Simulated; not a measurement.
## Polymorphs of LaNb₂F₃

All numbers below come from an electronic-structure code, DFT PBE, scalar-relativistic, plane waves, PAW. Settings: cutoff 420 eV, Γ-centred meshes spaced at most about 0.3 Å⁻¹, and about 0.25 Å⁻¹ or finer for metals (2π included), Gaussian smearing. No spin polarisation.

Formation energies are uncorrected and refer to the elements' standard structures at the same level (F₂ as a molecule).

All energies are static (0 K, no zero-point motion). The comparison covers the computed candidates alone. A magnetic state wasn't ruled out in cells without spin, among them P-3m1, P6/mmm at 17.9 Å³/atom, R-3m, P4/mmm, P6/mmm at 15.6 Å³/atom and others.

Invented guesses were relaxed alike, and ends that match in structure were merged. ΔE counts from the first row. Coordination counts F atoms around La and Nb (those within 1.25 times the shortest such distance or 1.15 times the sum of covalent radii; a plus sign parts nearer from farther groups; the shortest distance is added where it is long for a bond). The ends were matched against large subsets of the Crystallography Open Database and the Materials Project, so a missing match doesn't prove that a structure is unreported.

| # | reached from | type and space group | atoms | Å³/atom | coordination | ΔE (meV/atom) | gap on mesh (eV) | in databases |
| --- | --- | --- | --- | --- | --- | --- | --- | --- |
| 1 | Y3GeS2 type (P-3m1) | P-3m1 (No. 164) | 6 | 19.9 | La 6, Nb 3 | 0 | 0.00 | no match |
| 2 | random cell | P6/mmm (No. 191) | 6 | 17.9 | La 2, Nb 2 | 15 | 0.00 | no match |
| 3 | Hf2Al3Ag type (R-3m) | R-3m (No. 166) | 6 | 17.4 | La 6, Nb 3 | 27 | 0.00 | no match |
| 4 | MgSc3Ru2 type (P4/mmm) | P4/mmm (No. 123) | 6 | 20.1 | La 8, Nb 4 | 311 | 0.00 | no match |
| 5 | LuB2Ru3 type (P6/mmm) | P6/mmm (No. 191) | 6 | 15.6 | La 12 from 3.3 Å, Nb 6 | 454 | 0.00 | no match |
| 6 | random cell | P-62m (No. 189) | 6 | 21.4 | La 6+6+12 from 4.6 Å, Nb 3 | 821 | 0.02 | no match |

The lowest: Space group P-3m1 (No. 164), trigonal, a = 3.986 Å, c = 8.683 Å. Around La lie 6 F at 2.38 Å; Nb has 3 F at 2.42 Å and 3 Nb at 2.76 Å; F on a site of symmetry 3m has 3 La at 2.38 Å and 3 F at 2.58 Å; F on a site of symmetry -3m is surrounded by 6 Nb at 2.42 Å. Its energy over the elements is −1.41 eV/atom. A negative formation energy is needed for stability but isn't enough: competing phases decide. An observed structure of this formula, if there is one, may be missing.

```
CELL_PARAMETERS angstrom
3.98618 0.00000 0.00000
-1.99309 3.45213 0.00000
0.00000 0.00000 8.68329
ATOMIC_POSITIONS crystal
La 0.00000 0.00000 0.00000
Nb 0.33333 0.66667 0.58775
Nb 0.66667 0.33333 0.41225
F 0.33333 0.66667 0.06758
F 0.66667 0.33333 0.93242
F 0.00000 0.00000 0.50000
```

The second: Space group P6/mmm (No. 191), hexagonal, a = 5.338 Å, c = 4.355 Å. Around La lie 2 F at 2.18 Å and 6 Nb at 3.08 Å; Nb has 2 F at 2.18 Å, 3 La at 3.08 Å and 3 Nb at 3.08 Å; around F on a site of symmetry -6m2 lie 2 Nb at 2.18 Å; F on a site of symmetry 6/mmm has 2 La at 2.18 Å. Counting F atoms around La and Nb, the first has La 6, Nb 3 and the second has La 2, Nb 2. Cells relaxed within their symmetry can be saddle points.

```
La Nb F
1.0
     5.33771    0.00000    0.00000
    -2.66885    4.62259    0.00000
     0.00000    0.00000    4.35493
La Nb F
1 2 3
Direct
  0.00000 0.00000 0.50000
  0.33333 0.66667 0.50000
  0.66667 0.33333 0.50000
  0.33333 0.66667 0.00000
  0.66667 0.33333 0.00000
  0.00000 0.00000 0.00000
```

Some candidate types were left out of the draw beforehand, so a known form may be missing.
